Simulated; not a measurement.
## Lattice vibrations of TiGe at Γ at 14 GPa

Level of theory: DFT PBEsol, scalar-relativistic, plane waves, PAW. Settings: 420 eV plane-wave cutoff, Γ-centred 10×10×10 mesh, Gaussian smearing of 0.01 eV. No spin polarisation. Phonons by linear response, acoustic sum rule imposed.

The cell, relaxed at 14 GPa:
```xyz
2
Lattice="0.0000 2.7325 2.7325 2.7325 0.0000 2.7325 2.7325 2.7325 0.0000" Properties=species:S:1:pos:R:3 pbc="T T T"
Ti    0.0000    0.0000    0.0000
Ge    1.3663    1.3663    1.3663
```

The cell was built by swapping an element in a database structure (itself possibly hypothetical) and relaxing; it need not be the stable form of this composition. In a metal, frequencies and elastic constants depend on the k mesh and the smearing, soft modes and shear constants most.

Optical modes at Γ; i marks an imaginary frequency:
| frequency (THz) | degeneracy |
| --- | --- |
| 9.48 | 3 |

All 3 optical modes at Γ are real: no displacement of atoms at fixed cell lowers the energy to second order. Strains and modes at other wave vectors aren't tested by this run.

Timing: the PBEsol phonon run behind this needed 16 s of wall time on one thread (processor not recorded). The program was a development build.
